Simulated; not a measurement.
**LaC2 (CaC2 type): zero-pressure volume and bulk modulus with revPBE + D4**

An exercise on one series of results from a longer session: the logs are not shown, and one member is left open.

Computed with an electronic-structure code (DFT revPBE + D4, scalar-relativistic, plane waves, PAW, unless a step's input says otherwise).

1 further run of the same task is left out (set aside as unsound or not needed).

## Starting point

Symmetry: I4/mmm, No. 139, tetragonal system. Conventional cell: a = 3.937 Å, b = 3.937 Å, c = 6.561 Å, α = 90.00°, β = 90.00°, γ = 90.00°. La (site symmetry 4/mmm) is surrounded by 10 C at 2.63 to 2.86 Å. C (site symmetry 4mm) is surrounded by 1 C at 1.29 Å.

As a file:

```cif
data_structure
_symmetry_space_group_name_H-M 'I4/mmm'
_symmetry_Int_Tables_number 139
_cell_length_a 3.9373
_cell_length_b 3.9373
_cell_length_c 6.5610
_cell_angle_alpha 90.000
_cell_angle_beta 90.000
_cell_angle_gamma 90.000
_cell_volume 101.71
loop_
_atom_site_label
_atom_site_type_symbol
_atom_site_symmetry_multiplicity
_atom_site_Wyckoff_symbol
_atom_site_fract_x
_atom_site_fract_y
_atom_site_fract_z
_atom_site_occupancy
La1 La 2 a 0.00000 0.00000 0.00000 1
C1 C 4 e 0.00000 0.00000 0.40134 1
```

At PBE, an earlier run found 0.82 GPa for this cell of 16.952 Å³/atom (8×8×8 mesh), a metal on this mesh.

Set-up of the first run:

Input file input.yaml:

```yaml
crystal:
  lattice:
    - [-1.968652994, 1.968652994, 3.2804901639]
    - [1.968652994, -1.968652994, 3.2804901639]
    - [1.968652994, 1.968652994, -3.2804901639]
  atoms:
    - { symbol: La, position: [0.0, 0.0, 0.0] }
    - { symbol: C, position: [0.4013393262, 0.4013393262, 0.0] }
    - { symbol: C, position: [0.5986606738, 0.5986606738, 0.0] }
basis:
  ecutwfc: 420
  ecutrho_ratio: 4
kpoints:
  mp_grid: { grid: [8, 8, 8] }
hamiltonian:
  xc: revpbe
  dispersion: d4
scf:
  occupations: { method: gaussian, width: 0.05 }
output:
  forces: true
  stress: true
  eigenvalues: true
relax:
  f_tol: 0.02
  max_steps: 40
  cell: { stress_tol: 0.2, fix: [volume] }
```

Started as:

```bash
> dft run input.yaml --threads 4 --pin off --max-ram 6144MiB --backend cpu --events-out ev --progress --plain --runs-dir out
```

Among the steps run: At the given cell; Stepping to 16.784 Å³/atom; Stepping to 16.663 Å³/atom; Volume × 0.98 of the new zero; Volume × 1.02 of the new zero; Volume × 0.96 of the new zero; Volume × 1.04 of the new zero.

One of the session's tables, all rows but one given; the rest of the session is left out.

| volume (Å³/atom) | energy (meV/atom) | pressure (GPa) |
| --- | --- | --- |
| 15.997 | 8.16 | 4.08 |
| 16.330 | 1.98 | 1.93 |
| 16.663 | 0.00 | 0.00 |
| 16.997 | ? | ? |
| 17.330 | 7.02 | -3.24 |

**Question.** Estimate the row for volume (Å³/atom) = 16.997.

Worked estimate for «energy (meV/atom)». A straight line through the neighbours (16.663, 0.00) and (17.330, 7.02) gives 0.00 + (7.02 − 0.00) × (16.997 − 16.663) / (17.330 − 16.663) = 3.52; a parabola fitted to 3 rows on both sides gives 1.68.

**Answer.** energy (meV/atom): 1.82; pressure (GPa): -1.71. In «energy (meV/atom)» the line misses by +1.70 and the parabola by -0.14.

volume (Å³/atom), energy (meV/atom) and a bar:
```
    16.00        8.2 ##############################
    16.33        2.0 #######
    16.66        0.0 
    17.00        1.8 #######
    17.33        7.0 ##########################
```

Time and hardware: 8 of the runs behind this (inputs of 3 atoms) needed 2.9 to 4.1 s of wall time each (median 3.6 s), on 4 threads of Arm Neoverse V2. Of these: PBE fixed-volume relaxation, 4.1 s. The hosts were shared, and the program was a development build.
